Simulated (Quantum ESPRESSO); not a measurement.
## PtS in Quantum ESPRESSO: the effect of functional

The system is PtS.

```
Pt S
1.0
     4.09073    0.00000    0.00000
    -2.04537    3.54268    0.00000
     0.00000    0.00000    6.69968
Pt S
2 2
Direct
  0.66667 0.33333 0.00000
  0.33333 0.66667 0.50000
  0.66667 0.33333 0.62520
  0.33333 0.66667 0.12520
```

The cell comes from a database or a generator and needn't be the stable form of this composition.

Alike in all runs:

| Item | Value |
| --- | --- |
| Program | Quantum ESPRESSO 7.5 |
| Task | single point |
| Potentials or basis | PseudoDojo 0.4.1 SR LDA stringent |
| Cutoff | 1034 eV |
| Density cutoff | 4136 eV |
| k mesh | 5 × 5 × 3 |
| Occupations | gaussian, width 0.05 eV |
| Spin | collinear spin, ferromagnetic start |
| Starting moments | [2.0, 2.0, 0.0, 0.0] μB |
| Hubbard terms | Pt d U = 4 eV |

| functional | pressure (GPa) | largest force (eV/Å) |
| --- | --- | --- |
| LDA | -19.0 | 0.22 |
| PBEsol | -17.3 | 0.22 |
| revPBE | -12.2 | 0.24 |
| RPBE | -11.6 | 0.24 |
| PW91 | ? | ? |

What does the run with functional PW91 give?

Pressure -13.6 GPa; largest force 0.23 eV/Å.

Caveats: the potentials were made for another functional, which shifts forces and pressure (some runs).

Runs at the PBE level aren't shown here.

Wall time of the runs with 4 atoms in the input: LDA+U single point, 51 s; PW91+U single point, 59 s; PBEsol+U single point, 60 s; RPBE+U single point, 65 s; revPBE+U single point, 69 s. They ran on 2 MPI ranks of Arm Neoverse V2. Launch command: `OMP_NUM_THREADS=1 mpirun -n 2 pw.x -nk 2 -in pw.in > pw.out`. This isn't a like-for-like benchmark. The hosts were shared with other jobs, which can slow a run.
